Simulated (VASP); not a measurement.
# TiO (P4/mmm) in VASP: notebook

The runs below take TiO through relaxation of cell and atoms, with LDA, PBE, PBEsol, RPBE, revPBE.

Program: VASP 6.6.1. These are calculated values, not measurements. Logs are shortened: lines on timing, memory, paths and dates and some standing lists are left out, and cuts for length are marked.

### Step 1. Starting point

The structure is tetragonal, space group P4/mmm (No. 123). The conventional cell has a = 3.009 Å, b = 3.009 Å, c = 3.680 Å, α = 90.00°, β = 90.00°, γ = 90.00°. Ti (site symmetry 4/mmm) has 2 O at 1.84 Å as nearest neighbours. O (site symmetry 4/mmm) is surrounded by 2 Ti at 1.84 Å.

The cell was built by a generator and needn't be a form met in nature.

### Step 2. Relaxation of cell and atoms, LDA

Contents of INCAR:

```
PREC     = Accurate       # precision mode
ENCUT    = 600            # plane-wave cutoff, eV
EDIFF    = 1E-6           # SCF threshold, eV
ISMEAR   = -1             # smearing method
SIGMA    = 0.05           # smearing width, eV
LREAL    = F              # projectors in reciprocal space
LASPH    = T              # aspherical terms in the spheres
NELM     = 60             # most SCF steps
ALGO     = Normal         # electronic algorithm
ISIF     = 3              # what is computed and relaxed
LWAVE    = F              # write WAVECAR
LCHARG   = F              # write CHGCAR
GGA      = CA             # functional
IBRION   = 2              # ionic algorithm
NSW      = 40             # ionic steps
EDIFFG   = -0.01          # ionic threshold
```

Contents of KPOINTS:

```
regular mesh
0
Gamma
  9 9 7
```

Contents of POSCAR:

```
TiO
1.0
    3.0093900000      0.0000000000      0.0000000000
    0.0000000000      3.0093900000      0.0000000000
    0.0000000000      0.0000000000      3.6804200000
Ti O
1 1
Direct
    0.0000000000      0.0000000000      0.0000000000
    0.0000000000      0.0000000000      0.5000000000
```

Potentials or basis: VASP PAW LDA potentials, release 64 (Ti_sv, O).

Started as:

```console
> cat potpaw_LDA.64/Ti_sv/POTCAR potpaw_LDA.64/O/POTCAR > POTCAR
> mpirun -np 1 vasp_std > vasp.out
```

OUTCAR:

```text
PREC = Accurate
   ENCUT = 600
   EDIFF = 1E-6
   ISMEAR = -1
   LREAL = F
   LASPH = T
   NELM = 60
   ISIF = 3
   GGA = CA
   IBRION = 2
   NSW = 40
   EDIFFG = -0.01

 ion  position               nearest neighbor table
   1  0.000  0.000  0.000-   2 1.84   2 1.84
   2  0.000  0.000  0.500-   1 1.84   1 1.84

  LATTYP: Found a simple tetragonal cell.
 ALAT       =     3.0093900000
 C/A-ratio  =     1.2229787432

  Lattice vectors:

 A1 = (   3.0093900000,   0.0000000000,   0.0000000000)
 A2 = (   0.0000000000,   3.0093900000,   0.0000000000)
 A3 = (   0.0000000000,   0.0000000000,   3.6804200000)

Analysis of symmetry for initial positions (statically):
=====================================================================
 Subroutine PRICEL returns:
 Original cell was already a primitive cell.

 Routine SETGRP: Setting up the symmetry group for a
 simple tetragonal supercell.

 Subroutine GETGRP returns: Found 16 space group operations
 (whereof 16 operations were pure point group operations)
 out of a pool of 16 trial point group operations.

The static configuration has the point symmetry D_4h.

Analysis of symmetry for dynamics (positions and initial velocities):
=====================================================================
 Subroutine PRICEL returns:
 Original cell was already a primitive cell.

 Routine SETGRP: Setting up the symmetry group for a
 simple tetragonal supercell.

 Subroutine GETGRP returns: Found 16 space group operations
 (whereof 16 operations were pure point group operations)
 out of a pool of 16 trial point group operations.

The dynamic configuration has the point symmetry D_4h.

 Subroutine INISYM returns: Found 16 space group operations
 (whereof 16 operations are pure point group operations),
 and found     1 'primitive' translations

----------------------------------------------------------------------------------------

                                     Primitive cell

  volume of cell :      33.3315

  direct lattice vectors                    reciprocal lattice vectors
     3.009390000  0.000000000  0.000000000     0.332293255  0.000000000  0.000000000
     0.000000000  3.009390000  0.000000000     0.000000000  0.332293255  0.000000000
     0.000000000  0.000000000  3.680420000     0.000000000  0.000000000  0.271708120

  length of vectors
     3.009390000  3.009390000  3.680420000     0.332293255  0.332293255  0.271708120

  position of ions in fractional coordinates (direct lattice)
     0.000000000  0.000000000  0.000000000
     0.000000000  0.000000000  0.500000000

  ion indices of the primitive-cell ions
   primitive index   ion index
                 1           1
                 2           2

----------------------------------------------------------------------------------------

 KPOINTS: regular mesh

Automatic generation of k-mesh.
 Grid dimensions read from file:
 generate k-points for:    9    9    7

 Generating k-lattice:

  Cartesian coordinates                     Fractional coordinates (reciprocal lattice)
     0.036921473  0.000000000  0.000000000     0.111111111  0.000000000  0.000000000
     0.000000000  0.036921473  0.000000000     0.000000000  0.111111111  0.000000000
     0.000000000  0.000000000  0.038815446     0.000000000  0.000000000  0.142857143

  Length of vectors
     0.036921473  0.036921473  0.038815446

  Shift w.r.t. Gamma in fractional coordinates (k-lattice)
     0.000000000  0.000000000  0.000000000

 Subroutine IBZKPT returns following result:
 ===========================================

 Found     60 irreducible k-points:

 Following reciprocal coordinates:
            Coordinates               Weight
  0.000000  0.000000  0.000000      1.000000
  0.111111  0.000000  0.000000      4.000000
  0.222222  0.000000  0.000000      4.000000
  0.333333  0.000000  0.000000      4.000000
  0.444444  0.000000  0.000000      4.000000
  0.111111  0.111111  0.000000      4.000000
[... 16 lines left out ...]
  0.333333  0.111111  0.142857     16.000000
  0.444444  0.111111  0.142857     16.000000
 [... further k-points ...]
   k-points           NKPTS =     60   k-points in BZ     NKDIM =     60   number of bands    NBANDS=     13
   number of dos      NEDOS =    301   number of ions     NIONS =      2
   total plane-waves  NPLWV =  17280
   dimension x,y,z NGX =    24 NGY =   24 NGZ =   30
   dimension x,y,z NGXF=    48 NGYF=   48 NGZF=   60
   ions per type =               1   1
   NGX,Y,Z   is equivalent  to a cutoff of  13.26, 13.26, 13.55 a.u.
   NGXF,Y,Z  is equivalent  to a cutoff of  26.52, 26.52, 27.10 a.u.
 SYSTEM =  unknown system
   PREC   = accura    normal or accurate (medium, high low for compatibility)
   ISTART =      0    job   : 0-new  1-cont  2-samecut
   ICHARG =      2    charge: 1-file 2-atom 10-const
   ISPIN  =      1    spin polarized calculation?
   LNONCOLLINEAR =      F non collinear calculations
   LSORBIT =      F    spin-orbit coupling
   LASPH  =      T    aspherical Exc in radial PAW
   ENCUT  =  600.0 eV  44.10 Ry    6.64 a.u.   6.01  6.01  7.35*2*pi/ulx,y,z
   NELM   =     60;   NELMIN=  2; NELMDL= -5     # of ELM steps
   EDIFF  = 0.1E-05   stopping-criterion for ELM
   LREAL  =      F    real-space projection
   EDIFFG = -.1E-01   stopping-criterion for IOM
   NSW    =     40    number of steps for IOM
   IBRION =      2    ionic relax: 0-MD 1-quasi-New 2-CG
   NFREE  =      1    steps in history (QN), initial steepest desc. (CG)
   ISIF   =      3    stress and relaxation
   ISYM   =      2    0-nonsym 1-usesym 2-fastsym
   POTIM  = 0.5000    time-step for ionic-motion
   TEBEG  =    0.0;   TEEND  =   0.0 temperature during run
   PSTRESS=    0.0 pullay stress
   NELECT =      18.0000    total number of electrons
   NUPDOWN=      -1.0000    fix difference up-down
   EMIN   =  10.00;   EMAX   =-10.00  energy-range for DOS
   EFERMI =   0.00;   METHOD = LEGACY
   ISMEAR =    -1;   SIGMA  =   0.05  broadening in eV -4-tet -1-fermi 0-gaus
   EFERMI_NEDOS =   21; number of points for ismear=-14 and -15
   IALGO  =     38    algorithm
   IMIX   =      4    mixing-type and parameters
     AMIX     =   0.40;   BMIX     =  1.00
     AMIX_MAG =   1.60;   BMIX_MAG =  1.00
  volume/ion in A,a.u.               =      16.67       112.47
  Fermi-wavevector in a.u.,A,eV,Ry     =   1.333156  2.519299 24.181692  1.777304
  Thomas-Fermi vector in A             =   2.462036
   LORBIT       =      0    0 simple, 1 ext, 2 COOP (PROOUT), +10 PAW based schemes
   GGA     = CA    functional components
   LHFCALC =     F    Hartree Fock is set to
   AEXX    =    0.0000 exact exchange contribution
   IVDW    =     0    specifies the selected vdW correction
   LEPSILON=     F    determine dielectric tensor
   LRPA    =     F    only Hartree local field effects (RPA)
 conjugate gradient relaxation of ions
 non-spin polarized calculation
  energy-cutoff  :      600.00
  volume of cell :       33.33
 maximum number of plane-waves:      1128
   NGX = 13   NGY = 13   NGZ = 15

--------------------------------------- Ionic step        1  -------------------------------------------

 number of electron      17.9999994 magnetization

 Free energy of the ion-electron system (eV)
  ---------------------------------------------------
  ext. energy  EPLUGINS =         0.00000000
  ---------------------------------------------------
  free energy    TOTEN  =       -17.17544990 eV

  energy without entropy =      -17.16168621  energy(sigma->0) =      -17.16856806

------------------------ aborting loop because EDIFF is reached ----------------------------------------

  FORCE on cell =-STRESS in cart. coord.  units (eV):
  Direction    XX          YY          ZZ          XY          YZ          ZX
  --------------------------------------------------------------------------------------
  -------------------------------------------------------------------------------------
  Total       -0.8664510     -0.8664510     -2.3078601      0.0000000      0.0000000     -0.0000000
  in kB      -41.6485852    -41.6485852   -110.9342721      0.0000000      0.0000000     -0.0000000
  external PRESSURE =     -64.7438142 kB  Pullay stress =       0.0000000 kB
[... 201 lines left out ...]
  energy  without entropy=      -17.2131147421  energy(sigma->0) =      -17.21996131

--------------------------------------- Ionic step        7  -------------------------------------------

 number of electron      18.0000004 magnetization

 Free energy of the ion-electron system (eV)
  ---------------------------------------------------
  ext. energy  EPLUGINS =         0.00000000
  ---------------------------------------------------
  free energy    TOTEN  =       -17.22682508 eV

  energy without entropy =      -17.21311684  energy(sigma->0) =      -17.21997096

 E-fermi :   4.1906     XC(G=0): -10.6730

 val. band max:        4.0883727628   @ k =   0.3333   0.2222   0.2857
 cond. band min:       4.1930498456   @ k =   0.4444   0.2222   0.2857
 fundamental gap:      0.1046770828
 Fermi energy:         4.1906001426

 k-point     1 :       0.0000    0.0000    0.0000
  band No.  band energies     occupation
      1     -52.0577      2.00000
      2     -28.8116      2.00000
      3     -28.4843      2.00000
      4     -28.4843      2.00000
      5     -13.9302      2.00000
      6       1.3712      2.00000
      7       1.5874      2.00000
      8       2.5237      2.00000
      9       2.5237      2.00000
     10       3.5472      1.99999
     11       6.3955      0.00000
     12       6.3955      0.00000
     13       6.9971      0.00000
[... 353 lines left out ...]
 k-point    24 :       0.4444    0.1111    0.1429
  band No.  band energies     occupation
      1     -52.0079      2.00000
      2     -28.8405      2.00000
      3     -28.8012      2.00000
      4     -28.4946      2.00000
      5     -13.2892      2.00000
      6      -0.2987      2.00000
      7       1.1357      2.00000
      8       2.1106      2.00000
      9       4.0209      1.93509
     10       4.8833      0.00000
     11       5.5198      0.00000
     12       6.8081      0.00000
     13       7.8841      0.00000

 [... further k-points ...]

------------------------ aborting loop because EDIFF is reached ----------------------------------------

  FORCE on cell =-STRESS in cart. coord.  units (eV):
  Direction    XX          YY          ZZ          XY          YZ          ZX
  --------------------------------------------------------------------------------------
  -------------------------------------------------------------------------------------
  Total        0.0016190      0.0016190      0.0169572      0.0000000      0.0000000      0.0000000
  in kB        0.0854718      0.0854718      0.8952443      0.0000000      0.0000000      0.0000000
  external PRESSURE =       0.3553960 kB  Pullay stress =       0.0000000 kB
[... 17 lines left out ...]
  FREE ENERGIE OF THE ION-ELECTRON SYSTEM (eV)
  ---------------------------------------------------
  free  energy   TOTEN  =       -17.2268250775 eV

  energy  without entropy=      -17.2131168398  energy(sigma->0) =      -17.21997096

 reached required accuracy - stopping structural energy minimisation
```

Wall time 40 s (1 thread of Intel Xeon 6975P-C (Granite Rapids), shared host); peak memory 0.16 GiB.

Results:

| Property | Result |
| --- | --- |
| Free energy | -17.2268 eV |
| Relaxed volume | 15.17 Å³/atom |
| Relaxed cell | a = 2.890 Å, b = 2.890 Å, c = 3.635 Å, α = 90.00°, β = 90.00°, γ = 90.00° |
| Space group after relaxing (to 0.05 Å) | P4/mmm (No. 123) |
| Energy gained by relaxing | 25.7 meV/atom |
| Ionic steps | 7 |
| Pressure after relaxing | 0.0 GPa |
| Band gap on the k mesh | none (metal or under the smearing width) |

Stress tensor (GPa, compression positive):
```
0.01 0.00 0.00
0.00 0.01 0.00
0.00 0.00 0.09
```

Step by step:
```
step  energy change (eV)  largest force (eV/Å)  pressure (GPa)  volume (Å³)
   1              0.0000                0.0000           -6.47        33.33
   2              0.1816                0.0000           16.65        30.17
   3             -0.0223                0.0000           -1.89        32.52
   4             -0.0224                0.0000           -1.63        32.48
   5             -0.0458                0.0000           -0.80        31.25
   6             -0.0514                0.0000           -0.02        30.40
   7             -0.0514                0.0000            0.04        30.35
```

Final structure:
```cif
data_structure
_symmetry_space_group_name_H-M 'P 1'
_symmetry_Int_Tables_number 1
_cell_length_a 2.8895
_cell_length_b 2.8895
_cell_length_c 3.6348
_cell_angle_alpha 90.000
_cell_angle_beta 90.000
_cell_angle_gamma 90.000
_cell_volume 30.35
loop_
_atom_site_label
_atom_site_type_symbol
_atom_site_fract_x
_atom_site_fract_y
_atom_site_fract_z
_atom_site_occupancy
Ti1 Ti 0.00000 0.00000 0.00000 1
O1 O 0.00000 0.00000 0.50000 1
```

Levels at points of the mesh, in eV from the Fermi level:
```tsv
k point	band 7	band 8	band 9	band 10	band 11	band 12
(0.00, 0.00, 0.00)	-2.60	-1.67	-1.67	-0.64	2.20	2.20
```

Caveat: semilocal functionals often make such compounds metallic where correlation or magnetic order opens a gap, which also shifts bond lengths.

### Step 3. Relaxation of cell and atoms, PBE

Changes to INCAR since step 2:

```diff
@@ -12,3 +12,3 @@
 LCHARG   = F              # write CHGCAR
-GGA      = CA             # functional
+GGA      = PE             # functional
 IBRION   = 2              # ionic algorithm
```

KPOINTS is that of step 2.

POSCAR is that of step 2.

Potentials or basis: VASP PAW PBE potentials, release 64 (Ti_sv, O).

Started as:

```console
> cat potpaw_PBE.64/Ti_sv/POTCAR potpaw_PBE.64/O/POTCAR > POTCAR
> mpirun -np 1 vasp_std > vasp.out
```

It took 18 s on 1 thread of Intel Xeon 6975P-C (Granite Rapids), shared host; peak memory 0.17 GiB.

It converged, with:

```yaml
Free_energy: -15.7923 eV
Relaxed_volume: 16.68 Å³/atom
Relaxed_cell: a = 3.009 Å, b = 3.009 Å, c = 3.684 Å, α = 90.00°, β = 90.00°, γ = 90.00°
Space_group_after_relaxing_to_0.05_Å: P4/mmm (No. 123)
Energy_gained_by_relaxing: 0.0 meV/atom
Ionic_steps: 3
Pressure_after_relaxing: 0.0 GPa
Band_gap_on_the_k_mesh: none (metal or under the smearing width)
```

Final structure:
```
Ti O
1.0
     3.00924    0.00000    0.00000
     0.00000    3.00924    0.00000
     0.00000    0.00000    3.68367
Ti O
1 1
Direct
  0.00000 0.00000 0.00000
  0.00000 0.00000 0.50000
```

Levels at points of the mesh, in eV from the Fermi level:
```csv
k point,band 6,band 7,band 8,band 9,band 10,band 11,band 12,band 13
"(0.00, 0.00, 0.00)",-2.69,-2.69,-1.81,-1.81,-0.56,1.99,1.99,2.38
```

Caveat: semilocal functionals often make such compounds metallic where correlation or magnetic order opens a gap, which also shifts bond lengths.

### Step 4. Relaxation of cell and atoms, PBEsol

Changes to INCAR since step 3:

```diff
@@ -12,3 +12,3 @@
 LCHARG   = F              # write CHGCAR
-GGA      = PE             # functional
+GGA      = PS             # functional
 IBRION   = 2              # ionic algorithm
```

KPOINTS is that of step 3.

POSCAR is that of step 3.

Started as:

```console
> cat potpaw_PBE.64/Ti_sv/POTCAR potpaw_PBE.64/O/POTCAR > POTCAR
> mpirun -np 1 vasp_std > vasp.out
```

It took 59 s on 1 thread of Intel Xeon 6975P-C (Granite Rapids), shared host; peak memory 0.17 GiB.

The run converged. Its results:

- Free energy: -16.5147 eV
- Relaxed volume: 15.85 Å³/atom
- Relaxed cell: a = 2.944 Å, b = 2.944 Å, c = 3.656 Å, α = 90.00°, β = 90.00°, γ = 90.00°
- Space group after relaxing (to 0.05 Å): P4/mmm (No. 123)
- Energy gained by relaxing: 7.5 meV/atom
- Ionic steps: 10
- Pressure after relaxing: 0.0 GPa
- Band gap on the k mesh: none (metal or under the smearing width)

Stress tensor (GPa, compression positive):
```
-0.07  0.00  0.00
 0.00 -0.07  0.00
 0.00  0.00  0.08
```

Step by step:
| step | energy change (eV) | largest force (eV/Å) | pressure (GPa) | volume (Å³) |
| --- | --- | --- | --- | --- |
| 1 | 0.0000 | 0.0000 | -3.47 | 33.33 |
| 2 | 0.0421 | 0.0000 | 7.25 | 31.62 |
| 3 | -0.0064 | 0.0000 | -0.90 | 32.87 |
| 4 | -0.0133 | 0.0000 | -0.50 | 32.19 |
| 5 | -0.0150 | 0.0000 | -0.11 | 31.66 |
| 6 | -0.0150 | 0.0000 | -0.06 | 31.68 |
| 7 | -0.0146 | 0.0000 | -0.30 | 31.93 |
| 8 | -0.0150 | 0.0000 | -0.16 | 31.71 |
| 9 | -0.0149 | 0.0000 | 0.31 | 31.64 |
| 10 | -0.0150 | 0.0000 | -0.02 | 31.69 |

Final structure:
```yaml
crystal:
  lattice:
    - [2.94420, 0.00000, 0.00000]
    - [0.00000, 2.94420, 0.00000]
    - [0.00000, 0.00000, 3.65618]
  atoms:
    - { symbol: Ti, position: [0.00000, 0.00000, 0.00000] }
    - { symbol: O, position: [0.00000, 0.00000, 0.50000] }
```

Levels at points of the mesh, in eV from the Fermi level:
| k point | band 7 | band 8 | band 9 | band 10 | band 11 | band 12 |
| --- | --- | --- | --- | --- | --- | --- |
| (0.00, 0.00, 0.00) | -2.66 | -1.74 | -1.74 | -0.59 | 2.11 | 2.11 |

Caveat: the PAW data sets were made with another functional, which shifts forces and pressure a little; semilocal functionals often make such compounds metallic where correlation or magnetic order opens a gap, which also shifts bond lengths.

(Part 1 of 2 ends here.)
